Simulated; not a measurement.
Method: DFT PBE, scalar-relativistic, plane waves, PAW. All cells share a 420 eV cutoff and Γ-centred k meshes spaced at most about 0.3 Å⁻¹ (about 0.25 or finer for metals, 2π included). No spin polarisation.

All energies are static (0 K, no zero-point motion).

Compare these two cells of ScSiS₄, each relaxed at this level.

A.

```
CELL_PARAMETERS angstrom
4.53169 0.00000 0.00000
0.00000 4.53169 0.00000
0.00000 0.00000 8.33528
ATOMIC_POSITIONS crystal
Sc 0.00000 0.00000 0.95402
Si 0.50000 0.50000 0.69897
S 0.00000 0.00000 0.23744
S 0.00000 0.00000 0.47245
S 0.50000 0.00000 0.81959
S 0.00000 0.50000 0.81959
```

B.

```
CELL_PARAMETERS angstrom
4.59115 0.00000 0.00000
-2.29557 3.97605 0.00000
0.00000 0.00000 9.84571
ATOMIC_POSITIONS crystal
Sc 0.00000 0.00000 0.50000
Si 0.00000 0.00000 0.00000
S 0.33333 0.66667 0.50000
S 0.66667 0.33333 0.50000
S 0.00000 0.00000 0.19737
S 0.00000 0.00000 0.80263
```

Task: Which is lower in energy, and by how much?

Result: A is lower, by 160 meV/atom. A has space group P4mm (No. 99), 28.5 Å³/atom and no gap on its mesh; B has space group P6/mmm (No. 191), 30.0 Å³/atom and no gap. Counting S atoms around Sc and Si (those within 1.25 times the shortest such distance or 1.15 times the sum of covalent radii, 1.27 where that leaves under three; a plus sign parts nearer from farther groups), A has Sc 5, Si 4 and B has Sc 6+2, Si 2. A holds S–S pairs (shortest 1.96 Å); in B the shortest S–S distance is 2.65 Å, near bonding range too. In A, around Sc lie 1 S at 2.36 Å and 4 S at 2.53 Å; Si is surrounded by 4 S at 2.48 Å; S on a site of symmetry 4mm is surrounded by 1 S at 1.96 Å and 1 Sc at 2.36 Å; 2 more sites not described. In B, Sc has 6 S at 2.65 Å and 2 S at 2.98 Å; Si has 2 S at 1.94 Å; S on a site of symmetry -6m2 is surrounded by 3 Sc at 2.65 Å and 3 S at 2.65 Å; 1 more site not described. Both come from invented guesses.

Weakly bound directions are ill-defined at this level, which has no dispersion term (P4mm), and this can change margins and order among such cells. In P4mm, P6/mmm an odd number of electrons in the primitive cell allows no gap without spin; a larger cell or a magnetic state could open one. A magnetic state wasn't ruled out in cells without spin, among them P4mm, P6/mmm. Cells relaxed within their symmetry can be saddle points.
